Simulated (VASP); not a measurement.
## CsBr: single point with PBE

CsBr:

```
Cs Br
1.0
     0.00000    3.31318    3.31318
     3.31318    0.00000    3.31318
     3.31318    3.31318    0.00000
Cs Br
1 1
Direct
  0.00000 0.00000 0.00000
  0.50000 0.50000 0.50000
```

The cell was built by a generator and needn't be a form met in nature.

| Property | Result |
| --- | --- |
| Program | VASP 6.6.1 |
| Task | single point |
| Functional | PBE |
| Potentials or basis | VASP PAW PBE potentials, release 64 (Cs_sv, Br) |
| Cutoff | 520 eV |
| k mesh | 5 × 5 × 5 |
| Occupations | fermi-dirac, width 0.1 eV |
| Spin | no spin polarisation |

* Pressure: 8.0 GPa
* Band gap on the k mesh: 4.57 eV, indirect (least direct gap 4.64 eV)

Levels at points of the mesh, in eV from the valence-band top:
| k point | band 6 | band 7 | band 8 | band 9 | band 10 | band 11 |
| --- | --- | --- | --- | --- | --- | --- |
| (0.00, 0.00, 0.00) | -0.18 | -0.18 | -0.18 | 5.01 | 6.24 | 6.24 |

Wall time 8.9 s on 1 thread of AMD EPYC 9R45 96-Core Processor (Zen 5), on a shared host, peak memory 0.17 GiB.

Caveat: spin-orbit coupling is left out, which moves the levels of the heavy elements; an odd mesh through Γ misses points on the zone boundary, where band edges often lie. PBE gaps usually lie below the measured ones, often by a third to a half.
